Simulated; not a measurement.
# ThSi2 (I4_1/amd): an atom of Si hops into a vacancy, part 2 of 2

Aim: the barrier for Si3 to jump 2.39 Å into the empty Si site beside it, in a 2×1×2 supercell of ThSi2 (I4_1/amd) with one Si atom removed. Both ends are relaxed, then joined by a climbing-image band.

DFT PBE, scalar-relativistic, plane waves, PAW. The steps go on from the part before.

### Step 8. The output, continued: hop of Si into the vacancy

Output, continued, shortened:

```text
[...]
SCF iter   1: F=—  HF=-115420.689693 eV  |F-HF|=—  |Δ(HF+E_count)|=         —  Δρ=3.84e-3  dr2=3.12e-1  ethr=1.94e-4  ⟨swp⟩=2.2  Hψ=19163  notcnv=0
[...]
NEB iter   2: max|band force component| = 3.986e-1 eV/Å  barrier→ = 0.3653 eV  barrier← = 0.3653 eV  CI = image 2  Δτ_max = 0.0554 Å  (21 SCF iters)
[...]
NEB iter   4: max|band force component| = 5.246e-2 eV/Å  barrier→ = 0.2749 eV  barrier← = 0.2749 eV  CI = image 2  Δτ_max = 0.0345 Å  (18 SCF iters)
[...]
NEB iter   5: max|band force component| = 6.176e-2 eV/Å  barrier→ = 0.2735 eV  barrier← = 0.2735 eV  CI = image 2  Δτ_max = 0.0000 Å  (6 SCF iters)
SCF converged after 6 iterations
Free energy (F): -115420.558864 eV
[...]
E sigma→0 (E₀):  -115420.550166 eV
Entropy (-TS):   -0.017397 eV (-0.756 meV/atom)
Fermi energy:    12.668798 eV
[...]
--- Forces (eV/Å), atoms counted from 1 ---
[...]
    - { symbol: Th, position: [0.8747065867180843, 0.25683018518698525, 0.25041468753628937] }
    - { symbol: Si, position: [0.7095050525877349, 0.42034155669092016, 0.0006720130440132921] }
    - { symbol: Si, position: [0.5707499376731267, 0.6495171317041775, 0.23457001406502526] }
    - { symbol: Si, position: [0.6659076414606433, 0.8269938134399997, 0.24760544544889787] }
    - { symbol: Si, position: [0.8046627210607729, 0.597818213865104, 0.013707429295266083] }
    - { symbol: Th, position: [0.5092097878184944, 0.010680788320301733, 0.5117519768843467] }
    - { symbol: Th, position: [0.8662028933073995, 0.23665460139589423, 0.7365254895855233] }
    - { symbol: Si, position: [0.7092576106059073, 0.41515081541184756, 0.4984452452920437] }
    - { symbol: Si, position: [0.5790710152197136, 0.6686408959605064, 0.7504410812632354] }
    - { symbol: Si, position: [0.6661550763708024, 0.832184545222626, 0.7498322006295337] }
    - { symbol: Si, position: [0.7963416549372901, 0.5786944372749973, 0.4978363623822849] }
```

It took 13 min on 8 threads of an Arm CPU, shared host; peak memory 6.2 GiB.

### Step 9. The band, image by image

Images 0 and 4 are the ends. Energies count from image 0; the path length is the program's own measure over all atoms.

| image | path (Å) | energy (eV) | Si3–Si8 (Å) | Si3–Si10 (Å) | Si3–Si4 (Å) | Si3–Si5 (Å) | Si3 x y z (Å) | band force (eV/Å) |
| --- | --- | --- | --- | --- | --- | --- | --- | --- |
| 0 | 0.000 | 0.0000 | 3.85 | 2.45 | 3.84 | 2.45 | 0.16 0.00 5.88 | - |
| 1 | 0.511 | 0.1470 | 3.45 | 2.65 | 3.38 | 2.60 | 0.57 0.00 5.66 | 0.062 |
| 2* | 1.032 | 0.2735 | 3.01 | 3.01 | 2.90 | 2.90 | 1.03 0.00 5.41 | 0.033 |
| 3 | 1.554 | 0.1470 | 2.65 | 3.45 | 2.60 | 3.38 | 1.48 0.00 5.17 | 0.062 |
| 4 | 2.065 | 0.0000 | 2.45 | 3.85 | 2.45 | 3.84 | 1.90 0.00 4.95 | - |

The star marks the climbing image.

image, energy (eV) and a bar:
```
        0      0.000 
        1      0.147 ################
        2      0.273 ##############################
        3      0.147 ################
        4      0.000
```

The top of the band by iteration:

```csv
iteration,highest image above image 0 (eV),largest band force (eV/Å)
1,0.3739,0.425
2,0.3653,0.399
3,0.2874,0.109
4,0.2749,0.052
5,0.2735,0.062
```

The band as a trajectory file:

```xyz
23
Lattice="-4.136 4.136 14.423 2.068 -2.068 7.211 4.136 4.136 -14.423" Properties=species:S:1:pos:R:3 pbc="T T T" image=0 dE=0.0000
Th   -0.006   -0.036    0.036
Th   -0.037    2.090    3.575
Si    0.158   -0.001    5.882
Si    2.069    0.020    2.557
Si   -0.004   -0.010    8.326
Th    2.078    2.066   -7.191
Th    2.098    4.159   -3.617
Si    1.939    2.069   -1.261
Si    4.122    2.097   -4.784
Si    4.135    2.057   -2.350
Si    2.072    2.024    1.190
Th   -2.065    2.070    7.208
Th   -2.035    4.110   10.819
Si   -2.070    2.065   13.254
Si   -0.006    2.038    9.597
Si   -0.010    2.075   12.026
Si   -2.058    2.112   15.690
Th    0.003    4.176    0.015
Th   -0.044    6.178    3.582
Si    0.001    4.136    6.013
Si    2.074    4.120    2.354
Si    2.077    4.140    4.792
Si   -0.015    4.148    8.437
23
Lattice="-4.136 4.136 14.423 2.068 -2.068 7.211 4.136 4.136 -14.423" Properties=species:S:1:pos:R:3 pbc="T T T" image=1 dE=0.1470
Th    0.008   -0.048    0.059
Th   -0.041    2.110    3.546
Si    0.573    0.001    5.655
Si    2.061    0.015    2.616
Si    0.002   -0.012    8.191
Th    2.073    2.065   -7.193
Th    2.079    4.154   -3.607
Si    1.941    2.072   -1.269
Si    4.109    2.131   -4.775
Si    4.236    2.058   -2.310
Si    2.084    2.011    1.190
Th   -2.081    2.075    7.190
Th   -2.039    4.115   10.844
Si   -2.072    2.070   13.258
Si   -0.038    2.001    9.559
Si   -0.017    2.070   12.007
Si   -2.040    2.128   15.705
Th    0.020    4.191    0.031
Th   -0.053    6.151    3.571
Si   -0.010    4.134    6.027
Si    2.086    4.121    2.360
Si    2.062    4.139    4.802
Si   -0.032    4.153    8.459
23
Lattice="-4.136 4.136 14.423 2.068 -2.068 7.211 4.136 4.136 -14.423" Properties=species:S:1:pos:R:3 pbc="T T T" image=2 dE=0.2735
Th    0.023   -0.054    0.074
Th   -0.038    2.122    3.543
Si    1.027    0.000    5.414
Si    2.047    0.017    2.701
Si    0.007   -0.017    8.127
Th    2.053    2.055   -7.194
Th    2.068    4.149   -3.612
Si    1.922    2.080   -1.286
Si    4.101    2.138   -4.781
Si    4.268    2.056   -2.308
Si    2.088    1.998    1.187
Th   -2.099    2.082    7.184
Th   -2.051    4.122   10.856
Si   -2.062    2.068   13.254
Si   -0.047    1.988    9.532
Si   -0.020    2.068   11.997
Si   -2.035    2.148   15.719
Th    0.033    4.201    0.040
Th   -0.047    6.139    3.577
Si   -0.013    4.136    6.034
Si    2.092    4.116    2.350
Si    2.067    4.136    4.794
Si   -0.038    4.156    8.478
23
Lattice="-4.136 4.136 14.423 2.068 -2.068 7.211 4.136 4.136 -14.423" Properties=species:S:1:pos:R:3 pbc="T T T" image=3 dE=0.1470
Th    0.027   -0.042    0.071
Th   -0.022    2.116    3.559
Si    1.480   -0.001    5.173
Si    2.052    0.012    2.638
Si   -0.007   -0.015    8.212
Th    2.043    2.050   -7.198
Th    2.049    4.139   -3.612
Si    1.954    2.078   -1.284
Si    4.105    2.125   -4.784
Si    4.249    2.064   -2.325
Si    2.081    2.005    1.181
Th   -2.112    2.089    7.196
Th   -2.069    4.129   10.849
Si   -2.065    2.066   13.244
Si   -0.042    2.008    9.546
Si   -0.010    2.067   11.993
Si   -2.044    2.135   15.693
Th    0.038    4.189    0.046
Th   -0.035    6.149    3.586
Si   -0.008    4.133    6.027
Si    2.085    4.119    2.370
Si    2.064    4.138    4.802
Si   -0.033    4.151    8.468
23
Lattice="-4.136 4.136 14.423 2.068 -2.068 7.211 4.136 4.136 -14.423" Properties=species:S:1:pos:R:3 pbc="T T T" image=4 dE=0.0000
Th    0.023   -0.022    0.042
Th   -0.008    2.104    3.581
Si    1.896    0.001    4.947
Si    2.058    0.010    2.503
Si   -0.016   -0.020    8.272
Th    2.024    2.045   -7.189
Th    2.043    4.138   -3.614
Si    2.054    2.079   -1.244
Si    4.117    2.112   -4.784
Si    4.251    2.067   -2.333
Si    2.068    2.039    1.190
Th   -2.115    2.094    7.220
Th   -2.085    4.135   10.832
Si   -2.072    2.061   13.226
Si   -0.024    2.024    9.561
Si   -0.013    2.071   11.997
Si   -2.076    2.098   15.654
Th    0.030    4.162    0.036
Th   -0.017    6.164    3.602
Si   -0.024    4.132    6.036
Si    2.068    4.124    2.392
Si    2.052    4.136    4.816
Si   -0.020    4.152    8.474
```

### Step 10. Results

This closing draws on all 2 parts.

| quantity | value |
| --- | --- |
| relaxation of the first end | 0.16 eV gained, farthest move 0.20 Å (Si3) |
| relaxation of the second end | 0.16 eV gained, farthest move 0.20 Å (Si3) |
| barrier forwards | 0.27 eV |
| barrier backwards | 0.27 eV |
| second end relative to first | 0.000 eV |
| highest image | 2 of 0 to 4, climbing |
| band iterations | 5 |

**Reading.** Along this path the system climbs 0.27 eV from the first end (11 kT at 300 K); with a typical attempt rate of 10^13 per second that is roughly 10^8 events a second. The ends differ by 1 meV at most. The input switches the test of curvatures off, so the top was not shown to be a first-order saddle. In 23 atoms the vacancy feels its images, and neither cell size nor mesh was tested. The volume was held, and the relaxed vacancy cell stands at -1.5 GPa. Spin–orbit coupling is left out, though the cell holds Th; in elements this heavy it can shift levels and gaps by tenths of an eV. The k-mesh is coarse, so small energy differences aren't converged.
